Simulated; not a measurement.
Theory: DFT PBE, scalar-relativistic, plane waves, PAW. All cells share a 420 eV cutoff and Γ-centred k meshes spaced at most about 0.3 Å⁻¹ (about 0.25 or finer for metals, 2π included). No spin polarisation.

All energies are static (0 K, no zero-point motion).

Two forms of GaAs₂ were relaxed alike.

A.

Space group P-3m1 (No. 164). a = 3.931 Å, b = 3.931 Å, c = 11.425 Å, α = 90.00°, β = 90.00°, γ = 120.00°
| atom | site | symmetry | x | y | z |
| --- | --- | --- | --- | --- | --- |
| Ga | 2d | 3m. | 0.3333 | 0.6667 | 0.0831 |
| As | 2d | 3m. | 0.6667 | 0.3333 | 0.5569 |
| As | 2d | 3m. | 0.6667 | 0.3333 | 0.1638 |

B.

Space group P-3m1 (No. 164). a = 3.806 Å, b = 3.806 Å, c = 4.819 Å, α = 90.00°, β = 90.00°, γ = 120.00°
```
atom  site  symmetry       x       y       z
  Ga    1a      -3m.  0.0000  0.0000  0.0000
  As    2d       3m.  0.6667  0.3333  0.6641
```

Problem. Which would you expect to be lower, and how large is the difference?

Solution. A is lower, by 92 meV/atom. A has space group P-3m1 (No. 164), 25.5 Å³/atom and no gap on its mesh; B has the cadmium iodide type, space group P-3m1 (No. 164), 20.2 Å³/atom and no gap. Counting As atoms around Ga (those within 1.25 times the shortest such distance or 1.15 times the sum of covalent radii, 1.27 where that leaves under three; a plus sign parts nearer from farther groups), A has Ga 3+1 and B has Ga 6. A holds As–As nets (shortest 2.62 Å); in B the shortest As–As distance is 2.71 Å, near bonding range too. In A, around Ga lie 3 As at 2.45 Å, 1 As at 2.82 Å and 3 Ga at 2.96 Å; As on its first site is surrounded by 3 As at 2.62 Å; around As on its second site lie 3 Ga at 2.45 Å and 1 Ga at 2.82 Å. In B, around Ga lie 6 As at 2.73 Å; As is surrounded by 3 As at 2.71 Å and 3 Ga at 2.73 Å. Both come from invented guesses.

No dispersion correction is applied, so the spacing and binding between layers, chains or molecules are poorly described (P-3m1 at 25.5 Å³/atom), and this can change margins and order among such cells. In P-3m1 at 20.2 Å³/atom an odd number of electrons in the primitive cell allows no gap without spin; a larger cell or a magnetic state could open one. Cells relaxed within their symmetry can be saddle points.
